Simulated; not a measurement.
Method: DFT PBE, scalar-relativistic, plane waves, PAW. All cells share a 420 eV cutoff and Γ-centred k meshes spaced at most about 0.3 Å⁻¹ (about 0.25 or finer for metals, 2π included). No spin polarisation.

The zero of energy is the elements' standard structures at the same level; no fitted shifts are applied. The references include crystalline Br.

All energies are static (0 K, no zero-point motion). Only the structures computed here compete, so a lower one can exist. The reference form of Br is held partly by dispersion forces, which this level lacks.

A search for LiBr3 gave 4 distinct relaxed structures. Coordination counts Br atoms around Li (those within 1.25 times the shortest such distance or 1.15 times the sum of covalent radii; the shortest distance is added where it is long for a bond). Cells relaxed within their symmetry can be saddle points.

Q: Which structure of LiBr3 came out lowest?

A: The one with space group R-3c (No. 167), reached from: AlF3 type (R-3c). It has a = 6.191 Å, c = 23.883 Å, 33.0 Å³/atom, no gap on the mesh. Li is surrounded by 6 Br at 2.68 Å; Br has 2 Li at 2.68 Å and 4 Br at 3.11 Å. Its energy over the elements is −0.51 eV/atom. Whether it is stable depends on the other phases of the system, which aren't compared here. An observed structure of this formula, if there is one, may be missing.

```
Li Br
1.0
     3.09554    1.78721    7.96112
    -3.09554    1.78721    7.96112
     0.00000   -3.57442    7.96112
Li Br
2 6
Direct
  0.50000 0.50000 0.50000
  0.00000 0.00000 0.00000
  0.21856 0.28144 0.75000
  0.75000 0.21856 0.28144
  0.28144 0.75000 0.21856
  0.78144 0.71856 0.25000
  0.25000 0.78144 0.71856
  0.71856 0.25000 0.78144
```

Q: How much higher is the P6_3/m structure with 32.3 Å³/atom and coordination Li 3 (reached from: BCl3 type (P6_3/m))?

A: 71 meV/atom. It has no gap on its mesh.

Q: How much higher is the Pm-3m structure with 26.8 Å³/atom and coordination Li 12 from 3.4 Å (reached from: Fe3Sn type (Pm-3m))?

A: 296 meV/atom. It has no gap on its mesh.

Some types were kept out of the candidates beforehand, so the set may lack a known form.
